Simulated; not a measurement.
GaSb (wurtzite), relaxed with r2SCAN in a plane-wave code. The symmetry is P6_3mc (No. 186, hexagonal); conventional cell a = 4.324 Å, c = 7.120 Å, 28.82 Å³ an atom. Ga has 4 Sb at 2.65–2.66 Å; Sb has 4 Ga at 2.65–2.66 Å.

The axes x, y and z are those of this cell:
```
CELL_PARAMETERS angstrom
4.32364 0.00000 0.00000
-2.16182 3.74438 0.00000
0.00000 0.00000 7.11996
ATOMIC_POSITIONS crystal
Ga 0.33333 0.66667 0.00045
Ga 0.66667 0.33333 0.50045
Sb 0.33333 0.66667 0.37455
Sb 0.66667 0.33333 0.87455
```

Unstrained: r2SCAN gives a direct gap of 0.407 eV at Γ. The HSE06 gap is direct at Γ: 0.702 eV. Meshes: r2SCAN 12×12×4, HSE06 6×6×4. Strains are changes of length per length. After each strain the atoms were relaxed again with r2SCAN in this cell and within any symmetry left, so distortions that break it or need a larger cell weren't tested; points keep the names that they have in the unstrained zone. Simulation only: spin-unpolarised, and no claim that this is the phase found in nature.

**Question.** Apply isotropic +2.0 % on every length. How far does the gap move, against the unstrained cell?

**Answer.** r2SCAN: gap 0.41 before, 0 after (eV); it has closed. HSE06: the gap goes from 0.702 to 0.277 eV (-0.425 eV). The r2SCAN energy rises by 16.0 meV an atom.

**Question.** Apply isotropic -2.0 % on every length. How far does the gap move, against the unstrained cell?

**Answer.** r2SCAN: the gap goes from 0.407 to 0.517 eV (+0.110 eV); with r2SCAN the top three valence levels at Γ, grouped 2+1 from the top over 198 meV, become 2+1 over 228 meV. HSE06: the gap goes from 0.702 to 0.825 eV (+0.123 eV). The r2SCAN energy rises by 18.5 meV an atom.

**Question.** Estimate what isotropic +3.0 % on every length does to the gap.

**Answer.** r2SCAN: gap 0.41 before, 0 after (eV); it has closed. HSE06: the gap goes from 0.702 to 0.051 eV (-0.651 eV); so small a gap is at the limit of these settings. The r2SCAN energy rises by 34.5 meV an atom.

**Question.** Apply isotropic -1.0 % on every length. How far does the gap move, against the unstrained cell?

**Answer.** r2SCAN: the gap goes from 0.407 to 0.462 eV (+0.055 eV); with r2SCAN the top three valence levels at Γ, grouped 2+1 from the top over 198 meV, become 2+1 over 213 meV. HSE06: the gap goes from 0.702 to 0.763 eV (+0.061 eV). The r2SCAN energy rises by 4.5 meV an atom.

**Question.** Estimate what isotropic +4.0 % on every length does to the gap.

**Answer.** r2SCAN: gap 0.41 before, 0 after (eV); it has closed. The r2SCAN energy rises by 59.2 meV an atom.

**Question.** Apply isotropic +1.0 % on every length. How far does the gap move, against the unstrained cell?

**Answer.** r2SCAN: the gap goes from 0.407 to 0.192 eV (-0.215 eV); with r2SCAN the top three valence levels at Γ, grouped 2+1 from the top over 198 meV, become 2+1 over 189 meV. HSE06: the gap goes from 0.702 to 0.513 eV (-0.189 eV). The r2SCAN energy rises by 4.2 meV an atom.

**Question.** Apply isotropic -3.0 % on every length. How far does the gap move, against the unstrained cell?

**Answer.** r2SCAN: the gap goes from 0.407 to 0.574 eV (+0.167 eV); with r2SCAN the top three valence levels at Γ, grouped 2+1 from the top over 198 meV, become 2+1 over 244 meV. HSE06: the gap goes from 0.702 to 0.887 eV (+0.185 eV). The r2SCAN energy rises by 43.3 meV an atom.

**Question.** Estimate what isotropic -4.0 % on every length does to the gap.

**Answer.** r2SCAN: the gap goes from 0.407 to 0.633 eV (+0.226 eV); with r2SCAN the top three valence levels at Γ, grouped 2+1 from the top over 198 meV, become 2+1 over 262 meV. HSE06: the gap goes from 0.702 to 0.951 eV (+0.249 eV). The r2SCAN energy rises by 80.0 meV an atom.

Spin-orbit coupling is left out, which matters wherever the heavy atoms make up the band edges.

The meshes of the hybrids are coarse, so their gaps aren't converged to the digits shown.

The splittings at Γ are without spin-orbit coupling, which is tenths of an eV in such compounds, regroups them and changes the shifts of the gap.

Wall times with 4 atoms in the input: r2SCAN single point (9 runs), 16 to 19 s each on 2 threads; HSE06 single point (8 runs), 56 to 74 s each on one NVIDIA H100 GPU, with 2 threads. They ran on 2 threads of AMD EPYC 7R13 (Zen 3), plus one NVIDIA H100 GPU for 8 of the runs. The times give a sense of scale, and aren't a controlled comparison. The hosts were shared with other jobs. The program was a development build.
